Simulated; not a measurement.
Sr₂TeSe (ordering on rocksalt) under strain

An ordered 4-atom cell of Sr₂TeSe on the rocksalt lattice (R-3m), relaxed with r2SCAN. Space group R-3m (No. 166), trigonal; a = 4.583 Å, c = 22.536 Å in the conventional setting, 34.16 Å³ an atom. Se has 6 Sr at 3.18 Å; Te has 6 Sr at 3.31 Å; Sr has 3 Se at 3.18 Å and 3 Te at 3.31 Å.

The axes x, y and z are those of this cell:
```yaml
crystal:
  lattice:
    - [2.29154, 1.32302, 7.51211]
    - [-2.29154, 1.32302, 7.51211]
    - [0.00000, -2.64604, 7.51211]
  atoms:
    - { symbol: Se, position: [0.00000, 0.00000, 0.00000] }
    - { symbol: Te, position: [0.50000, 0.50000, 0.50000] }
    - { symbol: Sr, position: [0.25504, 0.25504, 0.25504] }
    - { symbol: Sr, position: [0.74496, 0.74496, 0.74496] }
```

Unstrained: With PBE the valence top lies at Γ and the conduction bottom at F, 1.806 eV higher; the smallest vertical gap, at F, is 2.436 eV. With r2SCAN the valence top lies at Γ and the conduction bottom at F, 2.207 eV higher; the smallest vertical gap, at F, is 2.843 eV. With HSE06 the valence top lies at Γ and the conduction bottom at F, 2.559 eV higher; the smallest vertical gap, at F, is 3.248 eV. Meshes: PBE 6×6×6, r2SCAN 6×6×6, HSE06 4×4×4. Strains are changes of length per length. After each strain the atoms were relaxed again with r2SCAN within the symmetry that the strain leaves, so tilts or polar shifts that break it weren't tested; points keep the names that they have in the unstrained zone. (Calculated; spin-unpolarised; the phase may be known or hypothetical.)

Changes of the least gap in eV (an overlap counts as a negative gap):
```
                                                       strain  volume change (%)  space group     PBE  r2SCAN   HSE06  energy rise, r2SCAN (meV/atom)
epitaxial +3.19 % in the xy plane, free normal strain -2.63 %               +3.7         R-3m  +0.104  +0.116  +0.132                            14.3
```

Epitaxial +3.19 % in the xy plane, free normal strain -2.63 %. HSE06: the gap goes from 2.559 to 2.691 eV (+0.132 eV); with r2SCAN the top three valence levels at Γ, grouped 2+1 from the top over 221 meV, become 1+2 over 77 meV. Stress change with r2SCAN, compression positive: xx -2.03, yy -2.03, zz 0.00 GPa.

Spin-orbit coupling is left out, which matters wherever the heavy atoms make up the band edges.

The splittings at Γ are without spin-orbit coupling, which regroups them where it is of like size or larger.

Wall-clock times with 4 atoms in the input: PBE single point, 6.4 s on 4 threads; PBE band structure, 10 s on 2 threads; r2SCAN single point (2 runs), 12 to 14 s each on 2 to 4 threads; PBE relaxation, 38 s on 2 threads; r2SCAN relaxation, 43 s on 2 threads; HSE06 single point (2 runs), 3 to 4.3 min each on 2 to 4 threads. They ran on Arm Neoverse N1 (where recorded). Each time covers all that its run computed. Some hosts were shared, so the times are rough. The program was a development build.
